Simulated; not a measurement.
The calculation used DFT PBE, scalar-relativistic, plane waves, PAW. All cells share a 420 eV cutoff and Γ-centred k meshes spaced at most about 0.3 Å⁻¹ (about 0.25 or finer for metals, 2π included). No spin polarisation in the final relaxations.

All energies are static (0 K, no zero-point motion).

Two relaxed structures of CsI2:

A.

```cif
data_structure
_symmetry_space_group_name_H-M 'Fm-3m'
_symmetry_Int_Tables_number 225
_cell_length_a 8.9965
_cell_length_b 8.9965
_cell_length_c 8.9965
_cell_angle_alpha 90.000
_cell_angle_beta 90.000
_cell_angle_gamma 90.000
_cell_volume 728.14
loop_
_atom_site_label
_atom_site_type_symbol
_atom_site_symmetry_multiplicity
_atom_site_Wyckoff_symbol
_atom_site_fract_x
_atom_site_fract_y
_atom_site_fract_z
_atom_site_occupancy
Cs1 Cs 4 a 0.00000 0.00000 0.00000 1
I1 I 8 c 0.25000 0.75000 0.75000 1
```

B.

```cif
data_structure
_symmetry_space_group_name_H-M 'P6/mmm'
_symmetry_Int_Tables_number 191
_cell_length_a 6.0319
_cell_length_b 6.0319
_cell_length_c 4.9009
_cell_angle_alpha 90.000
_cell_angle_beta 90.000
_cell_angle_gamma 120.000
_cell_volume 154.43
loop_
_atom_site_label
_atom_site_type_symbol
_atom_site_symmetry_multiplicity
_atom_site_Wyckoff_symbol
_atom_site_fract_x
_atom_site_fract_y
_atom_site_fract_z
_atom_site_occupancy
Cs1 Cs 1 b 0.00000 0.00000 0.50000 1
I1 I 2 c 0.66667 0.33333 0.00000 1
```

Question: Which is lower in energy, and by how much?

Answer: B is lower, by 107 meV/atom. A has the fluorite type, space group Fm-3m (No. 225), 60.7 Å³/atom and no gap on its mesh; B has space group P6/mmm (No. 191), 51.5 Å³/atom and no gap. Counting I atoms around Cs (those within 1.25 times the shortest such distance or 1.15 times the sum of covalent radii, 1.27 where that leaves under three), A has Cs 8 and B has Cs 12. The denser one is the lower, and pressure would at first widen the difference. Both come from invented guesses.

These runs have no spin–orbit coupling, which can matter for I. In Fm-3m, P6/mmm an odd number of electrons in the primitive cell allows no gap without spin; a larger cell or a magnetic state could open one. A magnetic state wasn't ruled out in cells without spin, among them Fm-3m, P6/mmm. Cells relaxed within their symmetry can be saddle points.

Run times: of two of the runs behind this (PBE cell relaxation; inputs of 3 atoms), the shorter took 56 s of wall time and the longer 93 s, on one thread of Intel Xeon Platinum 8259CL (Skylake/Cascade Lake). Launch command: `dft run input.yaml --threads 1 --pin off --max-ram 2560MiB --backend cpu --events-out ev --progress --plain --runs-dir out`. The hosts were shared, and the program was a development build.
